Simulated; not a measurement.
Level of theory: DFT PBE, scalar-relativistic, plane waves, PAW. All cells share a 420 eV cutoff and Γ-centred k meshes spaced about 0.3 Å⁻¹ or finer (0.25 for metals, 2π included). No spin polarisation in the final relaxations.

Temperature and zero-point effects are left out. All come from trial cells, and lower structures may exist.

Task: These unrelaxed guesses for SiSn₂ are each relaxed within their symmetry. Order them by the energy at which they end, lowest first.
A.

```xyz
3
Lattice="1.7298 0.9987 5.6675 -1.7298 0.9987 5.6675 0.0000 -1.9975 5.6675" Properties=species:S:1:pos:R:3 pbc="T T T"
Si    0.0000    0.0000    8.5013
Sn    0.0000    0.0000   12.7055
Sn    0.0000    0.0000    4.2971
```

B.

```xyz
6
Lattice="-2.1750 6.5250 3.0750 2.1750 -6.5250 3.0750 2.1750 6.5250 -3.0750" Properties=species:S:1:pos:R:3 pbc="T T T"
Si    0.0000    9.7875    0.7688
Si    2.1750   -3.2625    2.3063
Sn    0.0000    5.4375    0.7687
Sn    2.1750    1.0875    2.3062
Sn    0.0000    1.0875    0.7688
Sn    2.1750    5.4375    2.3062
```

C.

```xyz
12
Lattice="4.3500 0.0000 0.0000 -2.1750 3.7672 0.0000 0.0000 0.0000 21.3000" Properties=species:S:1:pos:R:3 pbc="T T T"
Si    2.1750    1.2557    2.2188
Si    0.0000    0.0000    1.3313
Si    0.0000    0.0000   19.9688
Si    0.0000    2.5115   19.0812
Sn    2.1750    1.2557    4.8813
Sn    0.0000    2.5115    8.4312
Sn    0.0000    2.5115    5.7687
Sn    0.0000    0.0000    9.3187
Sn    0.0000    0.0000   11.9813
Sn    0.0000    2.5115   16.4187
Sn    2.1750    1.2557   12.8688
Sn    2.1750    1.2557   15.5313
```

D.

```xyz
6
Lattice="4.3500 0.0000 0.0000 -2.1750 3.7672 0.0000 0.0000 0.0000 10.6500" Properties=species:S:1:pos:R:3 pbc="T T T"
Si    0.0000    0.0000    1.3313
Si    0.0000    0.0000    9.3187
Sn    2.1750    1.2557    2.2187
Sn    2.1750    1.2557    4.8812
Sn    0.0000    2.5115    8.4313
Sn    0.0000    2.5115    5.7688
```

Result: D (ends in P-3m1, 0 meV/atom), B (ends in Imma, 15 meV/atom), C (ends in P-3m1, 77 meV/atom), A (ends in R-3m, cadmium chloride type, 129 meV/atom). Even the lowest end lies +0.11 eV/atom against the elements.

For metals, differences of a few meV/atom aren't resolved. Cells relaxed within their symmetry can be saddle points. Some structure types and database cells were kept out of the candidates from the start, so a known form may be missing.

Cost: 8 of the runs behind this (PBE cell relaxation; inputs of 3 to 12 atoms) took 16 s to 5.1 min of wall time each (median 44 s), on one thread of Intel Xeon Platinum 8488C (Sapphire Rapids). Launch command: `dft run input.yaml --threads 1 --pin off --max-ram 2560MiB --backend cpu --events-out ev --progress --plain --runs-dir out`. The hosts were shared, and the program was a development build.
